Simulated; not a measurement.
Theory: DFT PBE, scalar-relativistic, plane waves, PAW. All cells share a 420 eV cutoff and Γ-centred k meshes spaced at most about 0.3 Å⁻¹ (about 0.25 or finer for metals, 2π included). No spin polarisation.

Temperature and zero-point effects are left out.

Compare these two cells of Si4BW, each relaxed at this level.

1. Space group P4/m (No. 83), tetragonal, a = 5.671 Å, c = 2.677 Å. Si has 1 B at 2.11 Å, 1 Si at 2.39 Å and 2 W at 2.59 Å; B has 4 Si at 2.11 Å and 2 B at 2.68 Å; W has 8 Si at 2.59 Å and 2 W at 2.68 Å.

2. Space group P6/mmm (No. 191), hexagonal, a = 4.404 Å, c = 4.740 Å. Si is surrounded by 2 Si at 2.36–2.38 Å, 3 Si at 2.54 Å, 3 B at 2.80 Å and 3 W at 2.81 Å; B has 2 W at 2.37 Å and 12 Si at 2.80 Å; W is surrounded by 2 B at 2.37 Å and 12 Si at 2.81 Å.

Task: Which is lower in energy, and by how much?

Result: Cell 1 is lower, by 0.31 eV/atom. Cell 1 has space group P4/m (No. 83), 14.4 Å³/atom and no gap on its mesh; cell 2 has space group P6/mmm (No. 191), 13.3 Å³/atom and no gap. Counting Si or W atoms around B (for each partner element, those within 1.25 times its shortest distance or 1.15 times the sum of covalent radii, where it is the nearest in units of that sum or under 1.3), cell 1 has B 4 and cell 2 has B 2. Cell 1 holds Si–Si pairs (shortest 2.39 Å); cell 2 holds Si–Si bonds in all directions (shortest 2.36 Å). The lower one is the more open, so pressure narrows the difference. Even the lower one lies +0.25 eV/atom against the reference forms of the elements (uncorrected), so neither is stable at this level. Origin: cell 1, invented, then shaken at random and relaxed again; cell 2, invented.

These runs have no spin–orbit coupling, which can matter for W. Cells relaxed within their symmetry can be saddle points.
